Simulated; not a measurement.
# V2NiSe4: the cost of one run

Method: reference: DFT r2SCAN, plane waves, PAW, scalar-relativistic, no spin polarisation.

### 1 The starting structure

The structure is monoclinic, space group C2/m (No. 12). The conventional cell has a = 12.814 Å, b = 3.404 Å, c = 6.083 Å, α = 90.00°, β = 116.80°, γ = 90.00°. Ni (site symmetry 2/m) is surrounded by 6 Se at 2.44 to 2.51 Å. V (site symmetry m) is surrounded by 6 Se at 2.38 to 2.57 Å. Se (site symmetry m) has 2 Ni at 2.51 Å and 3 V at 2.56 to 2.57 Å as nearest neighbours. Se (site symmetry m) has 3 V at 2.38 to 2.43 Å and 1 Ni at 2.44 Å as nearest neighbours.

Structure file:

```
CELL_PARAMETERS angstrom
0.00000 3.40390 0.00000
6.40719 -1.70195 0.00000
2.74262 0.00000 -5.42946
ATOMIC_POSITIONS crystal
Ni 0.00000 0.00000 0.00000
V 0.74080 0.48160 0.30490
V 0.25920 0.51840 0.69510
Se 0.63750 0.27500 0.02700
Se 0.36250 0.72500 0.97300
Se 0.11080 0.22160 0.55120
Se 0.88920 0.77840 0.44880
```

### 2 Reference

Input file input.yaml:

```yaml
crystal:
  lattice:
    - [0.0, 3.403899, 0.0]
    - [6.407194, -1.701949, 0.0]
    - [2.74262, 0.0, -5.429461]
  atoms:
    - { symbol: Ni, position: [0.0, 0.0, 0.0] }
    - { symbol: V, position: [0.7408, 0.4816, 0.3049] }
    - { symbol: V, position: [0.2592, 0.5184, 0.6951] }
    - { symbol: Se, position: [0.6375, 0.275, 0.027] }
    - { symbol: Se, position: [0.3625, 0.725, 0.973] }
    - { symbol: Se, position: [0.1108, 0.2216, 0.5512] }
    - { symbol: Se, position: [0.8892, 0.7784, 0.4488] }
  symmetry: { tolerance: 0.0003 }
kpoints:
  mp_grid: { grid: [6, 6, 4], shift: [0, 0, 0] }
magnetization:
  spin_polarized: false
scf:
  occupations: { method: cold, width: 0.1025 }
hamiltonian:
  pseudopotentials: { kind: paw }
  xc: r2scan
basis:
  ecutwfc: 500
output:
  forces: true
  stress: true
  eigenvalues: true
```

The run is started by

```bash
$ dft run input.yaml --threads 1 --pin off --max-ram 2560MiB --backend cpu --events-out ev --progress --plain --runs-dir out
```

**Question.** How long does this run take on 1 thread of an x86-64 CPU, shared host, and how much memory does it need?

About 34 s, with a peak of 0.89 GiB.
